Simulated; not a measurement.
HgPtBr₃: computed properties

Computed with an electronic-structure code, DFT PBE, scalar-relativistic, plane waves, PAW.

Plane waves to 420 eV, a k mesh through Γ of 8×8×8 on the computed 5-atom cell and Gaussian smearing (0.10 eV); no spin polarisation.

The structure is relaxed at this level of theory with its symmetry kept, and needn't be the ground state of this composition.

Space group Pm-3m (No. 221), cubic, a = 5.183 Å. Hg has 12 Br at 3.67 Å (long contacts); Pt has 6 Br at 2.59 Å; Br has 2 Pt at 2.59 Å, 4 Hg at 3.67 Å and 8 Br at 3.67 Å.

| Item | Value |
| --- | --- |
| Volume per atom | 27.85 Å³ |
| Formation energy from the elements' standard states (uncorrected) | -0.023 eV/atom |
| Kohn–Sham band gap | none (metal) |
| Density of states at the Fermi level | 2.9 states/eV per cell |
| Orbital (Löwdin) character within 0.5 eV of the Fermi level | Br 4p 41 %, Hg 6s 27 %, Pt 5d 26 % |
| Bader charge by site (e) | Hg (1 in the cell) 0.35, Pt (1 in the cell) 0.36, Br (3 in the cell) -0.24 |

Spin-orbit coupling is left out, which matters for the bands of heavy elements. Spin polarisation was left out, and a magnetic state may lie lower.

The cell was found from a structure generator's guess, not taken from experiment. Löwdin shares on free-atom orbitals overweight diffuse shells.

Wall-clock times with 5 atoms in the input, where recorded: PBE cell relaxation, 17 s; PBE single point, 48 s. They ran on one thread of Intel Xeon 6975P-C (Granite Rapids). Launch command: `dft run input.yaml --threads 1 --pin off --max-ram 2048MiB --backend cpu --events-out ev --progress --plain --runs-dir out`. This isn't a like-for-like benchmark. The hosts were shared, and the program was a development build.
